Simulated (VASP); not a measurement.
# BN: relaxed cell and band gap, by functional

BN, P6_3/mmc (no. 194), 4 atoms in the cell.

| Functional | Volume (Å³/atom) | Change from the starting volume (fraction) | Gap, path and mesh (eV) |
|---|---|---|---|
| TM (libxc) | 8.78 | -0.021 | 4.27 |
| MVS (libxc) | 8.59 | -0.042 | 5.17 |
| HLE17 (libxc) | 10.87 | 0.212 | 5.74 |

Limits: row 3: without a dispersion term, layers or chains that it would hold together drift apart.

## Input of the first row

INCAR.step1:
```
PREC = Accurate
ENCUT = 600
EDIFF = 1E-5
ISMEAR = 0
SIGMA = 0.02
LREAL = False
LASPH = True
GGA_COMPAT = False
ALGO = Normal
NELM = 150
ISIF = 2
LWAVE = True
LCHARG = False
GGA = PE
KPAR = 4
```

INCAR.step2:
```
PREC = Accurate
ENCUT = 600
EDIFF = 1E-7
ISMEAR = 0
SIGMA = 0.02
LREAL = False
LASPH = True
GGA_COMPAT = False
ALGO = Normal
NELM = 150
ISIF = 3
LWAVE = False
LCHARG = False
METAGGA = LIBXC
LIBXC1 = MGGA_X_TM
LIBXC2 = MGGA_C_TM
LMIXTAU = True
IBRION = 2
EDIFFG = -0.005
NSW = 60
ISTART = 1
KPAR = 4
```

INCAR.step3, as INCAR.step2 but for:
```
- NSW = 60
- ISTART = 1
+ NSW = 40
```

INCAR.step4, as INCAR.step3 but for:
```
- ISIF = 3
- IBRION = 2
- EDIFFG = -0.005
- NSW = 40
+ ISIF = 2
+ NBANDS = 16
```

KPOINTS:
```
k-points
0
Gamma
  9 9 3
```

KPOINTS_OPT:
```
path GMKGALHA,LM,KH
8
line-mode
reciprocal
 0.0000000000  0.0000000000  0.0000000000  G
 0.5000000000  0.0000000000  0.0000000000  M

 0.5000000000  0.0000000000  0.0000000000  M
 0.3333333333  0.3333333333  0.0000000000  K

 0.3333333333  0.3333333333  0.0000000000  K
 0.0000000000  0.0000000000  0.0000000000  G

 0.0000000000  0.0000000000  0.0000000000  G
 0.0000000000  0.0000000000  0.5000000000  A

 0.0000000000  0.0000000000  0.5000000000  A
 0.5000000000  0.0000000000  0.5000000000  L

 0.5000000000  0.0000000000  0.5000000000  L
 0.3333333333  0.3333333333  0.5000000000  H

 0.3333333333  0.3333333333  0.5000000000  H
 0.0000000000  0.0000000000  0.5000000000  A

 0.5000000000  0.0000000000  0.5000000000  L
 0.5000000000  0.0000000000  0.0000000000  M

 0.3333333333  0.3333333333  0.0000000000  K
 0.3333333333  0.3333333333  0.5000000000  H
```

POSCAR.step1:
```
BN
1.0
    2.4982400000      0.0000000000      0.0000000000
   -1.2491200000      2.1635393048      0.0000000000
    0.0000000000      0.0000000000      6.6357000000
N B
2 2
Direct
    0.6666666667      0.3333333333      0.2500000000
    0.3333333333      0.6666666667      0.7500000000
    0.6666666667      0.3333333333      0.7500000000
    0.3333333333      0.6666666667      0.2500000000
```

Commands (each step's output is kept before the next begins):
```
cat potpaw_PBE.64/N/POTCAR potpaw_PBE.64/B/POTCAR > POTCAR
cp INCAR.step1 INCAR
cp POSCAR.step1 POSCAR
mpirun -np 4 vasp_std > vasp.out
cp INCAR.step2 INCAR
mpirun -np 4 vasp_std > vasp.out
cp CONTCAR POSCAR
rm WAVECAR CHG
cp INCAR.step3 INCAR
mpirun -np 4 vasp_std > vasp.out
cp CONTCAR POSCAR
rm WAVECAR CHG
cp INCAR.step4 INCAR
mpirun -np 4 vasp_std > vasp.out
```

Changes of the last row against the first:
```
(steps 2 and 3 and 4)
- LIBXC1 = MGGA_X_TM
- LIBXC2 = MGGA_C_TM
+ LIBXC1 = MGGA_XC_HLE17
```

VASP 6.6.1 took 113 s on 4 cores (Intel Xeon 6975P-C (Granite Rapids)), a shared host.
